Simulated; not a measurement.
# LiScS2: the cost of one run

Computed with an electronic-structure code (DFT PBE, scalar-relativistic, plane waves, PAW, unless a step's input says otherwise).

## Step 1: Starting point

Symmetry: R-3m, No. 166, trigonal system. Conventional cell: a = 3.691 Å, b = 3.691 Å, c = 18.147 Å, α = 90.00°, β = 90.00°, γ = 120.00°. Li (site symmetry -3m) has 6 S at 2.64 Å as nearest neighbours. Around Sc (site symmetry -3m) lie 6 S at 2.58 Å. S (site symmetry 3m) has 3 Sc at 2.58 Å and 3 Li at 2.64 Å as nearest neighbours.

Coordinates:

```
Li Sc S
1.0
     1.84544    1.06547    6.04889
    -1.84544    1.06547    6.04889
     0.00000   -2.13093    6.04889
Li Sc S
1 1 2
Direct
  0.00000 0.00000 0.00000
  0.50000 0.50000 0.50000
  0.75278 0.75278 0.75278
  0.24722 0.24722 0.24722
```

The structure comes from the Materials Project (structure only).

## Step 2: Another functional, on a distorted cell: LDA

What differs from the listed cell: strain xx, yy, zz, yz, xz, xy = +1.4, +1.4, +1.4, +0.0, +0.0, +0.0 %.

Input file input.yaml:

```yaml
crystal:
  lattice:
    - [1.8714816025, 1.0805004069, 6.1342355786]
    - [-1.8714816025, 1.0805004069, 6.1342355786]
    - [0.0, -2.161000814, 6.1342355786]
  atoms:
    - { symbol: Li, position: [0.0, 0.0, 0.0] }
    - { symbol: Sc, position: [0.5, 0.5, 0.5] }
    - { symbol: S, position: [0.75277692, 0.75277692, 0.75277692] }
    - { symbol: S, position: [0.24722308, 0.24722308, 0.24722308] }
basis:
  ecutwfc: 420
kpoints:
  mp_grid: { grid: [9, 9, 9] }
hamiltonian:
  xc: lda
scf:
  occupations: { method: gaussian, width: 0.02 }
output:
  forces: true
  stress: true
  eigenvalues: true
  populations: true
```

Command:

```console
$ dft run input.yaml --threads 1 --pin off --max-ram 1331MiB --backend cpu --events-out ev --progress --plain --runs-dir out
```

**Question.** How long does this run take on 1 thread of an Arm CPU, shared host, and how much memory does it need?

About 14 s, with a peak of 0.44 GiB.
